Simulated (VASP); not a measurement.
# BaZr2O3 (P-3m1) in VASP: a series of runs

The runs below take BaZr2O3 through relaxation of cell and atoms, with PBE.

Everything below comes from runs of VASP 6.6.1. Logs are shortened: lines on timing, memory, paths and dates and some standing lists are left out, and cuts for length are marked.

## (1) The structure

Symmetry: P-3m1, No. 164, trigonal system. The conventional cell has a = 3.404 Å, b = 3.404 Å, c = 8.689 Å, α = 90.00°, β = 90.00°, γ = 120.00°. Ba (site symmetry -3m) has 6 O at 2.43 Å as nearest neighbours. Zr (site symmetry 3m) is surrounded by 6 O at 2.43 to 2.46 Å. Around O (site symmetry 3m) lie 3 Ba at 2.43 Å and 3 Zr at 2.46 Å. O (site symmetry -3m) is surrounded by 6 Zr at 2.43 Å.

The cell was built by a generator and needn't be a form met in nature.

## (2) Relaxation of cell and atoms, PBE

The input, INCAR:

```
SYSTEM = BaZr2O3
PREC = Normal
ENCUT = 520
EDIFF = 1E-4
ISMEAR = 0
SIGMA = 0.15
LREAL = .FALSE.
LASPH = .TRUE.
NELM = 60
ALGO = Fast
ISIF = 3
LWAVE = .FALSE.
LCHARG = .FALSE.
GGA = PE
IBRION = 2
NSW = 24
EDIFFG = -0.08
KPAR = 2
```

The input, KPOINTS:

```
Automatic mesh
0
G
  5 5 2
  0 0 0
```

The input, POSCAR:

```
BaZr2O3
1.0
    3.4040587700      0.0000000000      0.0000000000
   -1.7020293800      2.9480013700      0.0000000000
    0.0000000000      0.0000000000      8.6894548900
Ba Zr O
1 2 3
Direct
    0.0000000000      0.0000000000      0.5000000000
    0.3333333300      0.6666666700      0.1647000000
    0.6666666700      0.3333333300      0.8353000000
    0.3333333300      0.6666666700      0.6650000200
    0.6666666700      0.3333333300      0.3349999800
    0.0000000000      0.0000000000      0.0000000000
```

Potentials or basis: VASP PAW PBE potentials, release 64 (Ba_sv, Zr_sv, O).

On the command line:

```bash
cat potpaw_PBE.64/Ba_sv/POTCAR potpaw_PBE.64/Zr_sv/POTCAR potpaw_PBE.64/O/POTCAR > POTCAR
mpirun -np 2 vasp_std > vasp.out
```

OUTCAR:

```text
SYSTEM = BaZr2O3
   PREC = Normal
   ENCUT = 520
   EDIFF = 1E-4
   ISMEAR = 0
   LREAL = .FALSE.
   LASPH = .TRUE.
   NELM = 60
   ISIF = 3
   GGA = PE
   IBRION = 2
   NSW = 24
   EDIFFG = -0.08

 ion  position               nearest neighbor table
   1  0.000  0.000  0.500-   4 2.43   5 2.43   4 2.43   5 2.43   5 2.43   4 2.43   2 3.51   3 3.51
                             2 3.51   3 3.51   2 3.51   3 3.51
   2  0.333  0.667  0.165-   6 2.43   6 2.43   6 2.43   5 2.46   5 2.46   5 2.46   3 3.47   3 3.47
                             3 3.47   1 3.51   1 3.51   1 3.51
   3  0.667  0.333  0.835-   6 2.43   6 2.43   6 2.43   4 2.46   4 2.46   4 2.46   2 3.47   2 3.47
                             2 3.47   1 3.51   1 3.51   1 3.51
   4  0.333  0.667  0.665-   1 2.43   1 2.43   1 2.43   3 2.46   3 2.46   3 2.46
   5  0.667  0.333  0.335-   1 2.43   1 2.43   1 2.43   2 2.46   2 2.46   2 2.46
   6  0.000  0.000  0.000-   2 2.43   3 2.43   2 2.43   3 2.43   3 2.43   2 2.43

  LATTYP: Found a hexagonal cell.
 ALAT       =     3.4040587700
 C/A-ratio  =     2.5526747560

  Lattice vectors:

 A1 = (   3.4040587700,   0.0000000000,   0.0000000000)
 A2 = (  -1.7020293800,   2.9480013700,   0.0000000000)
 A3 = (   0.0000000000,   0.0000000000,   8.6894548900)

Analysis of symmetry for initial positions (statically):
=====================================================================
 Subroutine PRICEL returns:
 Original cell was already a primitive cell.

 Routine SETGRP: Setting up the symmetry group for a
 hexagonal supercell.

 Subroutine GETGRP returns: Found 12 space group operations
 (whereof 12 operations were pure point group operations)
 out of a pool of 24 trial point group operations.

The static configuration has the point symmetry D_3d.

Analysis of symmetry for dynamics (positions and initial velocities):
=====================================================================
 Subroutine PRICEL returns:
 Original cell was already a primitive cell.

 Routine SETGRP: Setting up the symmetry group for a
 hexagonal supercell.

 Subroutine GETGRP returns: Found 12 space group operations
 (whereof 12 operations were pure point group operations)
 out of a pool of 24 trial point group operations.

The dynamic configuration has the point symmetry D_3d.

 Subroutine INISYM returns: Found 12 space group operations
 (whereof 12 operations are pure point group operations),
 and found     1 'primitive' translations

----------------------------------------------------------------------------------------

                                     Primitive cell

  volume of cell :      87.2002

  direct lattice vectors                    reciprocal lattice vectors
     3.404058770  0.000000000  0.000000000     0.293766961  0.169606434  0.000000000
    -1.702029380  2.948001370  0.000000000     0.000000000  0.339212868  0.000000000
     0.000000000  0.000000000  8.689454890     0.000000000  0.000000000  0.115082018

  length of vectors
     3.404058770  3.404058767  8.689454890     0.339212868  0.339212868  0.115082018

  position of ions in fractional coordinates (direct lattice)
     0.000000000  0.000000000  0.500000000
     0.333333330  0.666666670  0.164700000
     0.666666670  0.333333330  0.835300000
     0.333333330  0.666666670  0.665000020
     0.666666670  0.333333330  0.334999980
     0.000000000  0.000000000  0.000000000

  ion indices of the primitive-cell ions
   primitive index   ion index
                 1           1
                 2           2
                 3           3
                 4           4
                 5           5
                 6           6

----------------------------------------------------------------------------------------

 KPOINTS: Automatic mesh

Automatic generation of k-mesh.
 Grid dimensions read from file:
 generate k-points for:    5    5    2

 Generating k-lattice:

  Cartesian coordinates                     Fractional coordinates (reciprocal lattice)
     0.058753392  0.033921287  0.000000000     0.200000000  0.000000000  0.000000000
     0.000000000  0.067842574  0.000000000     0.000000000  0.200000000  0.000000000
     0.000000000  0.000000000  0.057541009     0.000000000  0.000000000  0.500000000

  Length of vectors
     0.067842574  0.067842574  0.057541009

  Shift w.r.t. Gamma in fractional coordinates (k-lattice)
     0.000000000  0.000000000  0.000000000

 Subroutine IBZKPT returns following result:
 ===========================================

 Found     10 irreducible k-points:

 Following reciprocal coordinates:
            Coordinates               Weight
  0.000000  0.000000  0.000000      1.000000
  0.200000 -0.000000  0.000000      6.000000
  0.400000 -0.000000  0.000000      6.000000
  0.200000  0.200000  0.000000      6.000000
  0.400000  0.200000  0.000000      6.000000
  0.000000  0.000000  0.500000      1.000000
  0.200000 -0.000000  0.500000      6.000000
[... 18 lines left out ...]
   LASPH  =      T    aspherical Exc in radial PAW
   ENCUT  =  520.0 eV  38.22 Ry    6.18 a.u.   6.33  6.33 16.16*2*pi/ulx,y,z
   NELM   =     60;   NELMIN=  2; NELMDL= -5     # of ELM steps
   EDIFF  = 0.1E-03   stopping-criterion for ELM
   LREAL  =      F    real-space projection
   EDIFFG = -.8E-01   stopping-criterion for IOM
   NSW    =     24    number of steps for IOM
   IBRION =      2    ionic relax: 0-MD 1-quasi-New 2-CG
   NFREE  =      1    steps in history (QN), initial steepest desc. (CG)
   ISIF   =      3    stress and relaxation
   ISYM   =      2    0-nonsym 1-usesym 2-fastsym
   POTIM  = 0.5000    time-step for ionic-motion
   TEBEG  =    0.0;   TEEND  =   0.0 temperature during run
   PSTRESS=    0.0 pullay stress
   NELECT =      52.0000    total number of electrons
   NUPDOWN=      -1.0000    fix difference up-down
   EMIN   =  10.00;   EMAX   =-10.00  energy-range for DOS
   EFERMI =   0.00;   METHOD = LEGACY
   ISMEAR =     0;   SIGMA  =   0.15  broadening in eV -4-tet -1-fermi 0-gaus
   EFERMI_NEDOS =   21; number of points for ismear=-14 and -15
   IALGO  =     68    algorithm
   IMIX   =      4    mixing-type and parameters
     AMIX     =   0.40;   BMIX     =  1.00
     AMIX_MAG =   1.60;   BMIX_MAG =  1.00
  volume/ion in A,a.u.               =      14.53        98.08
  Fermi-wavevector in a.u.,A,eV,Ry     =   1.377961  2.603968 25.834415  1.898776
  Thomas-Fermi vector in A             =   2.503066
   LORBIT       =      0    0 simple, 1 ext, 2 COOP (PROOUT), +10 PAW based schemes
   GGA     = PE    functional components
   LHFCALC =     F    Hartree Fock is set to
   AEXX    =    0.0000 exact exchange contribution
   IVDW    =     0    specifies the selected vdW correction
   LEPSILON=     F    determine dielectric tensor
   LRPA    =     F    only Hartree local field effects (RPA)
 conjugate gradient relaxation of ions
 non-spin polarized calculation
 RMM-DIIS sequential band-by-band and
 Gauss-broadening in eV      SIGMA  =   0.15
  energy-cutoff  :      520.00
  volume of cell :       87.20
 maximum number of plane-waves:      2373
   NGX = 13   NGY = 13   NGZ = 33

--------------------------------------- Ionic step        1  -------------------------------------------

 number of electron      51.9999983 magnetization

 Free energy of the ion-electron system (eV)
  ---------------------------------------------------
  ext. energy  EPLUGINS =         0.00000000
  ---------------------------------------------------
  free energy    TOTEN  =       -45.48963340 eV

  energy without entropy =      -45.46898646  energy(sigma->0) =      -45.47930993

------------------------ aborting loop because EDIFF is reached ----------------------------------------

  FORCE on cell =-STRESS in cart. coord.  units (eV):
  Direction    XX          YY          ZZ          XY          YZ          ZX
  --------------------------------------------------------------------------------------
  -------------------------------------------------------------------------------------
  Total        1.7566590      1.7566590      4.5389376      0.0000000      0.0000000     -0.0000000
  in kB       32.2760801     32.2760801     83.3964435      0.0000001      0.0000000     -0.0000000
  external PRESSURE =      49.3162012 kB  Pullay stress =       0.0000000 kB
[... 101 lines left out ...]
  FREE ENERGIE OF THE ION-ELECTRON SYSTEM (eV)
  ---------------------------------------------------
  free  energy   TOTEN  =       -46.9537281523 eV

  energy  without entropy=      -46.9237360009  energy(sigma->0) =      -46.93873208

[... ionic steps 4 to 10 ...]

--------------------------------------- Ionic step       11  -------------------------------------------

 number of electron      51.9999975 magnetization

------------------------ aborting loop because EDIFF is reached ----------------------------------------

  FORCE on cell =-STRESS in cart. coord.  units (eV):
  Direction    XX          YY          ZZ          XY          YZ          ZX
  --------------------------------------------------------------------------------------
  -------------------------------------------------------------------------------------
  Total       -0.1063885     -0.1063885      0.2242225     -0.0000000     -0.0000000      0.0000000
  in kB       -1.9506244     -1.9506244      4.1111015     -0.0000000     -0.0000000      0.0000000
  external PRESSURE =       0.0699509 kB  Pullay stress =       0.0000000 kB
[... 65 lines left out ...]
  energy  without entropy=      -47.9534346786  energy(sigma->0) =      -47.96551340

--------------------------------------- Ionic step       13  -------------------------------------------

 number of electron      51.9999964 magnetization

 Free energy of the ion-electron system (eV)
  ---------------------------------------------------
  ext. energy  EPLUGINS =         0.00000000
  ---------------------------------------------------
  free energy    TOTEN  =       -47.97836208 eV

  energy without entropy =      -47.95354130  energy(sigma->0) =      -47.96595169

 E-fermi :   9.3153     XC(G=0): -11.4631

 val. band max:        9.1955461191   @ k =   0.2000  -0.0000   0.5000
 cond. band min:       9.3995219013   @ k =   0.2000  -0.0000   0.5000
 fundamental gap:      0.2039757822
 Fermi energy:         9.3153031466

 k-point     1 :       0.0000    0.0000    0.0000
  band No.  band energies     occupation
      1     -40.9558      2.00000
      2     -40.8592      2.00000
      3     -19.8211      2.00000
      4     -19.4240      2.00000
      5     -18.8294      2.00000
      6     -18.8294      2.00000
[... 362 lines left out ...]
  FREE ENERGIE OF THE ION-ELECTRON SYSTEM (eV)
  ---------------------------------------------------
  free  energy   TOTEN  =       -47.9783620801 eV

  energy  without entropy=      -47.9535412956  energy(sigma->0) =      -47.96595169

 reached required accuracy - stopping structural energy minimisation
```

Wall time 63 s (2 MPI ranks of Intel Xeon 6975P-C (Granite Rapids), shared host); peak memory 0.16 GiB.

Results:

- Free energy: -47.9784 eV
- Relaxed volume: 14.58 Å³/atom
- Relaxed cell: a = 3.390 Å, b = 3.390 Å, c = 8.786 Å, α = 90.00°, β = 90.00°, γ = 120.00°
- Space group after relaxing (to 0.05 Å): P-3m1 (No. 164)
- Energy gained by relaxing: 414.8 meV/atom
- Ionic steps: 13
- Pressure after relaxing: 0.0 GPa
- Largest force after relaxing: 0.029 eV/Å
- Band gap on the k mesh: none (metal or under the smearing width)

Forces in eV/Å, atoms in the order of the input:
```
Ba   0.000  0.000  0.000
Zr   0.000  0.000 -0.029
Zr   0.000  0.000  0.029
O    0.000  0.000  0.018
O    0.000  0.000 -0.018
O    0.000  0.000  0.000
```

Stress tensor (GPa, compression positive):
```
 0.07  0.00  0.00
 0.00  0.07  0.00
 0.00  0.00 -0.05
```

Step by step:
```
step  energy change (eV)  largest force (eV/Å)  pressure (GPa)  volume (Å³)
   1              0.0000                4.5216            4.93        87.20
   2             -1.3187                1.9463           -9.13        92.95
   3             -1.4641                1.2804          -12.39        95.45
   4             -2.1510                1.8242            5.31        84.23
   5             -2.1707                1.6622            2.16        85.63
   6             -2.4012                0.8486            3.13        85.14
   7             -2.4478                0.0706            4.40        84.81
   8             -2.4586                0.2658           -3.46        89.55
   9             -2.4831                0.1687           -0.19        87.35
  10             -2.4832                0.1668           -0.10        87.27
  11             -2.4871                0.0801            0.01        87.38
  12             -2.4880                0.1034           -0.03        87.47
  13             -2.4887                0.0291            0.03        87.46
```

Final structure:
```xyz
6
Lattice="3.3902 0.0000 0.0000 -1.6951 2.9360 0.0000 0.0000 0.0000 8.7863" Properties=species:S:1:pos:R:3 pbc="T T T"
Ba   -1.6951    2.9360    4.3932
Zr    0.0000    1.9573    1.2339
Zr    1.6951    0.9787    7.5524
O     0.0000    1.9573    6.4094
O     1.6951    0.9787    2.3769
O     0.0000    0.0000    0.0000
```

Levels at points of the mesh, in eV from the Fermi level:
```tsv
k point	band 22	band 23	band 24	band 25	band 26	band 27	band 28	band 29	band 30	band 31
(0.00, 0.00, 0.00)	-5.03	-5.03	-4.82	-0.65	-0.65	-0.43	-0.32	0.93	1.06	1.56
(0.00, 0.00, 0.50)	-5.41	-5.14	-5.14	-0.60	-0.60	-0.43	-0.21	1.02	1.33	1.33
```

Caveat: the k mesh is coarse (spacing up to 0.43 Å⁻¹), so the values aren't converged; the relaxation stopped at a loose force limit of 0.08 eV/Å, so its end isn't a converged minimum. The run has no spin-orbit coupling, so splittings on Ba are missing.

## (3) Relaxation of cell and atoms, PBE

This run uses another cell than the first one, of 16.54 Å³/atom, 1.138 times its volume.

INCAR is that of step 2.

The input, KPOINTS:

```
Automatic mesh
0
G
  3 3 3
  0 0 0
```

The input, POSCAR:

```
BaZr2O3
1.0
    2.4415517600     -4.1321520700      0.0000000000
    2.4415517600      4.1321520700      0.0000000000
    0.0000000000      0.0000000000      4.9182885700
Ba Zr O
1 2 3
Direct
    0.5000000000      0.5000000000      0.5000000000
    0.5000000000      0.5000000000      0.0000000000
    0.0000000000      0.0000000000      0.5000000000
    0.2411958400      0.7588041600      0.5000000000
    0.7588041600      0.2411958400      0.5000000000
    0.0000000000      0.0000000000      0.0000000000
```

Potentials or basis: VASP PAW PBE potentials, release 64 (Ba_sv, Zr_sv, O).

On the command line:

```bash
cat potpaw_PBE.64/Ba_sv/POTCAR potpaw_PBE.64/Zr_sv/POTCAR potpaw_PBE.64/O/POTCAR > POTCAR
mpirun -np 2 vasp_std > vasp.out
```

It took 49 s on 2 MPI ranks of Intel Xeon 6975P-C (Granite Rapids), shared host; peak memory 0.17 GiB.

It converged, with:

```yaml
Free_energy: -35.5255 eV
Relaxed_volume: 22.05 Å³/atom
Relaxed_cell: a = 5.234 Å, b = 5.234 Å, c = 5.323 Å, α = 90.00°, β = 90.00°, γ = 114.88°
Space_group_after_relaxing_to_0.05_Å: Cmmm (No. 65)
Energy_gained_by_relaxing: 613.7 meV/atom
Ionic_steps: 8
Pressure_after_relaxing: 0.2 GPa
Largest_force_after_relaxing: 0.022 eV/Å
Band_gap_on_the_k_mesh: none (metal or under the smearing width)
```

Forces on the atoms (eV/Å):
```
Ba   0.000  0.000  0.000
Zr   0.000  0.000  0.000
Zr   0.000  0.000  0.000
O    0.000 -0.022  0.000
O    0.000  0.022  0.000
O    0.000  0.000  0.000
```

Stress tensor (GPa, compression positive):
```
 0.15  0.00  0.00
 0.00  0.45  0.00
 0.00  0.00 -0.03
```

Step by step:
```tsv
step	energy change (eV)	largest force (eV/Å)	pressure (GPa)	volume (Å³)
1	0.0000	5.2230	34.25	99.24
2	-2.6659	0.7891	-10.88	158.78
3	-3.5945	1.2098	-1.82	132.26
4	-3.4468	2.5833	5.28	129.31
5	-3.6791	0.0585	0.59	131.11
6	-3.6793	0.0307	0.59	131.09
7	-3.6792	0.0066	0.64	131.06
8	-3.6822	0.0219	0.19	132.30
```

Final structure:
```xyz
6
Lattice="2.8172 -4.4115 0.0000 2.8172 4.4115 0.0000 0.0000 0.0000 5.3226" Properties=species:S:1:pos:R:3 pbc="T T T"
Ba    2.8172    0.0000    2.6613
Zr    2.8172    0.0000    5.3226
Zr    0.0000    0.0000    2.6613
O     2.8172    2.4808    2.6613
O     2.8172   -2.4808    2.6613
O     5.6343    0.0000    5.3226
```

Levels at points of the mesh, in eV from the Fermi level:
```tsv
k point	band 24	band 25	band 26	band 27	band 28	band 29
(0.00, 0.00, 0.00)	-1.18	-0.88	-0.64	-0.40	-0.37	0.17
```

Caveat: the k mesh is coarse (spacing up to 0.50 Å⁻¹), so the values aren't converged; the volume moved by over 15 % at a fixed basis, so the end points are rough; the relaxation stopped at a loose force limit of 0.08 eV/Å, so its end isn't a converged minimum.

## (4) Relaxation of cell and atoms, PBE

This run uses another cell than the first one, of 15.63 Å³/atom, 1.076 times its volume.

INCAR is that of step 3.

The input, KPOINTS:

```
Automatic mesh
0
G
  5 5 2
  0 0 0
```

The input, POSCAR:

```
BaZr2O3
1.0
    3.4500000000      0.0000000000      0.0000000000
   -1.7250000000      2.9877876400      0.0000000000
    0.0000000000      0.0000000000      9.1000000000
Ba Zr O
1 2 3
Direct
    0.0000000000      0.0000000000      0.0000000000
    0.3333333300      0.6666666700      0.3600000000
    0.6666666700      0.3333333300      0.6400000000
    0.0000000000      0.0000000000      0.5000000000
    0.6666666700      0.3333333300      0.1650000000
    0.3333333300      0.6666666700      0.8350000000
```

On the command line:

```bash
cat potpaw_PBE.64/Ba_sv/POTCAR potpaw_PBE.64/Zr_sv/POTCAR potpaw_PBE.64/O/POTCAR > POTCAR
mpirun -np 2 vasp_std > vasp.out
```

It took 64 s on 2 MPI ranks of Intel Xeon 6975P-C (Granite Rapids), shared host; peak memory 0.17 GiB.

The run converged. Its results:

```yaml
Free_energy: -47.9852 eV
Relaxed_volume: 14.60 Å³/atom
Relaxed_cell: a = 3.395 Å, b = 3.395 Å, c = 8.774 Å, α = 90.00°, β = 90.00°, γ = 120.00°
Space_group_after_relaxing_to_0.05_Å: P-3m1 (No. 164)
Energy_gained_by_relaxing: 444.5 meV/atom
Ionic_steps: 10
Pressure_after_relaxing: -0.1 GPa
Largest_force_after_relaxing: 0.022 eV/Å
Band_gap_on_the_k_mesh: none (metal or under the smearing width)
```

Forces on the atoms (eV/Å):
```
Ba   0.000  0.000  0.000
Zr   0.000  0.000  0.001
Zr   0.000  0.000 -0.001
O    0.000  0.000  0.000
O    0.000  0.000  0.022
O    0.000  0.000 -0.022
```

Stress tensor (GPa, compression positive):
```
-0.26  0.00  0.00
 0.00 -0.26  0.00
 0.00  0.00  0.24
```

The path:
```csv
step,energy change (eV),largest force (eV/Å),pressure (GPa),volume (Å³)
1,0.0000,3.9949,-2.05,93.80
2,-1.4576,2.7168,-5.23,91.09
3,-2.2418,1.8566,3.65,85.61
4,-2.4028,1.0400,-1.59,87.34
5,-2.4072,1.1750,-1.00,87.07
6,-2.5817,0.6632,2.92,85.22
7,-2.6011,0.3709,4.93,84.46
8,-2.6604,0.2891,-0.86,88.14
9,-2.6650,0.1597,0.25,87.35
10,-2.6671,0.0223,-0.09,87.59
```

Final structure:
```
Ba Zr O
1.0
     3.39508    0.00000    0.00000
    -1.69754    2.94023    0.00000
     0.00000    0.00000    8.77433
Ba Zr O
1 2 3
Direct
  0.00000 0.00000 0.00000
  0.33333 0.66667 0.35981
  0.66667 0.33333 0.64019
  0.00000 0.00000 0.50000
  0.66667 0.33333 0.22960
  0.33333 0.66667 0.77040
```

Levels at points of the mesh, in eV from the Fermi level:
| k point | band 23 | band 24 | band 25 | band 26 | band 27 | band 28 | band 29 | band 30 |
| --- | --- | --- | --- | --- | --- | --- | --- | --- |
| (0.00, 0.00, 0.00) | -5.01 | -4.80 | -0.65 | -0.65 | -0.43 | -0.30 | 0.94 | 1.08 |
| (0.00, 0.00, 0.50) | -5.13 | -5.13 | -0.61 | -0.61 | -0.42 | -0.19 | 1.02 | 1.35 |

Caveat: the k mesh is coarse (spacing up to 0.42 Å⁻¹), so the values aren't converged; the relaxation stopped at a loose force limit of 0.08 eV/Å, so its end isn't a converged minimum.
